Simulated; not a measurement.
Input

```yaml
crystal:
  lattice:
    - [-1.5463272233, 1.5463272233, 1.5463272233]
    - [1.5463272233, -1.5463272233, 1.5463272233]
    - [1.5463272233, 1.5463272233, -1.5463272233]
  atoms:
    - { symbol: Os, position: [0.0, 0.0, 0.0] }
hamiltonian:
  xc: pbe
  pseudopotentials:
    kind: paw_fr
    paw:
      Os: "pseudopotentials/Os.paw"
basis:
  ecutwfc: 420
  fft_grid_basis: typed
kpoints:
  mp_grid: { grid: [14, 14, 14], shift: [0, 0, 0] }
magnetization:
  noncollinear: true
  spin_orbit: true
scf:
  occupations: { method: fermi_dirac, width: 0.1 }
output:
  write_density: true
  write_potential: true
  elf: true
  volumetric_format: npy
```

Output

```
Engine: dft, x86_64-unknown-linux-gnu
Pseudopotentials: kind: paw_fr
Pseudopotential: Os, paw_fr, valence charge 16, recommended cutoff 420 eV (normal) 
Functional definition: PBE
  parameter kappa = 0.804
  parameter beta = 0.06672455060314922
  exchange = pbe_x(kappa = kappa, mu = beta*pi^2/3)
  correlation = pbe_c(beta = beta)
non-collinear run that drives no moment, with spin-orbit: no starting moment large enough to seed its density (crystal.atoms[].spin), no starting occupations that ask for one, no magnetisation constraint and no magnetic field, so the semilocal B_xc is pinned to zero
Crystal: 1 atoms, lattice volume = 14.790 Å³
Basis set: ecut = 420 eV, 321 PW (Γ)
Bands: 24, of which v1, the nominal top of the filled ones, is band 16 counted from 1 (15 counted from 0)
Symmetry: 48 space group operations + 48 with time reversal
Magnetic group: BNS 229.141 (UNI 1643), of the structure as read, at distance tolerance 2.5e-5 Å
k-points: 104 of 2744
Projection manifold: j_resolved (fully-relativistic pseudo-atomic orbitals)
Non-local potential: Os, projectors of the file, l = 0: 3, l = 1: 4, l = 2: 4, l = 3: 2
PAW form: soft (Blöchl's): semilocal exchange-correlation on the pseudo side does not see the compensation charge
PAW one-centre angular grid: Os, 590 points (default); XC on 64 Gauss nodes
Initial density: superposition of atomic densities (chi_scale 0.1, normalization cell)
Initial wavefunctions: pseudopotential atomic-orbital guess
Functional: x = pbe(κ = 0.804, μ = 0.2195149727645171), c = pbe(β = 0.06672455060314922)
SCF iter   1: F=—  HF=-11413.107506 eV  |F-HF|=—  |Δ(HF+E_count)|=         —  Δρ=5.14e-2  dr2=3.17e-1  dr2_m=0.00e0 (ungated)  ethr=3.10e-3  |M|=0.00e0 ∫|m|=0.00e0 μB  |m|>n=0.0e0 m-floor=0.0e0 τ_xc=0.0e0  β_m=0.30  ⟨swp⟩=5.9  Hψ=6021  notcnv=0  defer=20
SCF iter   2: F=—  HF=-11413.021677 eV  |F-HF|=—  |Δ(HF+E_count)|=   8.58e-2  Δρ=2.78e-2  dr2=7.04e-2  dr2_m=0.00e0 (ungated)  ethr=1.98e-3  |M|=0.00e0 ∫|m|=0.00e0 μB  |m|>n=0.0e0 m-floor=0.0e0 τ_xc=0.0e0  β_m=0.43  ⟨swp⟩=2.1  Hψ=1981  notcnv=0  defer=122
SCF iter   3: F=—  HF=-11413.006563 eV  |F-HF|=—  |Δ(HF+E_count)|=   1.51e-2  Δρ=8.43e-3  dr2=3.21e-3  dr2_m=0.00e0 (ungated)  ethr=4.40e-4  |M|=0.00e0 ∫|m|=0.00e0 μB  |m|>n=0.0e0 m-floor=0.0e0 τ_xc=0.0e0  β_m=0.66  ⟨swp⟩=2.1  Hψ=1929  notcnv=0  defer=124
SCF iter   4: F=—  HF=-11413.007020 eV  |F-HF|=—  |Δ(HF+E_count)|=   4.57e-4  Δρ=4.21e-4  dr2=2.09e-5  dr2_m=0.00e0 (ungated)  ethr=2.01e-5  |M|=0.00e0 ∫|m|=0.00e0 μB  |m|>n=0.0e0 m-floor=0.0e0 τ_xc=0.0e0  β_m=0.75  ⟨swp⟩=1.3  Hψ=1338  notcnv=0  defer=124
SCF iter   5: F=—  HF=-11413.007015 eV  |F-HF|=—  |Δ(HF+E_count)|=   4.58e-6  Δρ=9.08e-5  dr2=2.45e-7  dr2_m=0.00e0 (ungated)  ethr=1.31e-7  |M|=0.00e0 ∫|m|=0.00e0 μB  |m|>n=0.0e0 m-floor=0.0e0 τ_xc=0.0e0  β_m=0.87  ⟨swp⟩=2.1  Hψ=1988  notcnv=0  defer=124
SCF iter   6: F=-11413.007015 eV  HF=-11413.007015 eV  |F-HF|=8.00e-9  |Δ(HF+E_count)|=   4.35e-8  Δρ=1.75e-5  dr2=1.51e-8  dr2_m=0.00e0 (ungated)  ethr=6.25e-10  |M|=0.00e0 ∫|m|=0.00e0 μB  |m|>n=0.0e0 m-floor=0.0e0 τ_xc=0.0e0  ⟨swp⟩=4.9  Hψ=4110  notcnv=0
SCF 1 converged in 6 iterations: F = -11413.007015 eV  dr2 = 1.51e-8
SCF converged after 6 iterations
Magnetization: |M| = 0.0000 μB,  M = (+0.0000, +0.0000, +0.0000) μB
Absolute magnetization: 0.0000 μB (∫|m|)
  site 0: m = (+0.0000, +0.0000, +0.0000) μB, |m| = 0.0000 μB  (R = 1.10 Å)
Free energy (F): -11413.007015 eV
Harris-Foulkes:  -11413.007015 eV  (|F-HF|=8.00e-9)
Internal energy: -11412.965546 eV  (E = F + TS)
E sigma→0 (E₀):  -11412.986281 eV
Entropy (-TS):   -0.041469 eV (-41.469 meV/atom)
Fermi energy:    24.652947 eV
--- Per-component energies (eV) ---
  E_band       = -90.248062
  E_kinetic    = 562.085684
  E_local      = -837.023611  (includes V_loc(G=0)·N_el)
  E_nonlocal   = -10.290624
  E_hartree    = 342.331226
  E_xc         = -266.270899
  E_vxc        = -283.579835  (∫ρ·V_xc dr)
  E_paw        = -9034.893471  (= ΣΔE_a)
  E_vpaw       = -206.103789  (= ΣTr[D̂ρ^β])
  E_aug_tail   = -0.000060  (compensation charges beyond the density's cutoff)
  E_ewald      = -2168.903790
  E_smearing   = -0.041469  (= −TS)
  E_closure    = 0.000000  (closes the sum)
  Σ components = -11413.007015   (vs F -11413.007015, Δ=0.00e0)
--- Band table (eV; the first three rows and the last of 104) ---
  k-point 0: bands = ["-61.8091", "-61.8091", "-29.9603", "-29.9603", "-17.5327", "-17.5327", "-17.5327", "-17.5327", "13.9047", "13.9047", "21.1126", "21.1126", "21.1126", "21.1126", "21.8180", "21.8180", "24.7019", "24.7019", "24.7019", "24.7019", "39.8957", "39.8957", "39.9082", "39.9082"]
  k-point 1: bands = ["-61.8048", "-61.8048", "-29.9719", "-29.9719", "-17.5770", "-17.5770", "-17.5415", "-17.5415", "14.1438", "14.1438", "21.0532", "21.0532", "21.1858", "21.1858", "21.8822", "21.8822", "24.5270", "24.5270", "24.7126", "24.7126", "40.0675", "40.0675", "40.2875", "40.2875"]
  k-point 2: bands = ["-61.7928", "-61.7928", "-30.0048", "-30.0048", "-17.6997", "-17.6997", "-17.5660", "-17.5660", "14.8185", "14.8185", "20.8262", "20.8262", "21.1722", "21.1722", "22.3475", "22.3475", "24.1943", "24.1943", "24.7576", "24.7576", "40.3420", "40.3420", "41.1896", "41.1896"]
  k-point 103: bands = ["-61.6556", "-61.6556", "-30.3438", "-30.3438", "-18.3406", "-18.3406", "-18.3406", "-18.3406", "17.5043", "17.5043", "17.5043", "17.5043", "26.7344", "26.7344", "26.7344", "26.7344", "27.6321", "27.6321", "30.3140", "30.3140", "33.0830", "33.0830", "33.0830", "33.0830"]
```

Launched by

```sh
dft run input.yaml --threads 1 --pin off --max-ram 3584MiB --backend cpu --events-out ev --progress --plain --runs-dir out
```

On 1 thread of Intel(R) Xeon(R) Platinum 8259CL CPU @ 2.50GHz (Skylake/Cascade Lake) (shared host) this took about 8.4 s of wall time and 8.4 s of CPU time.
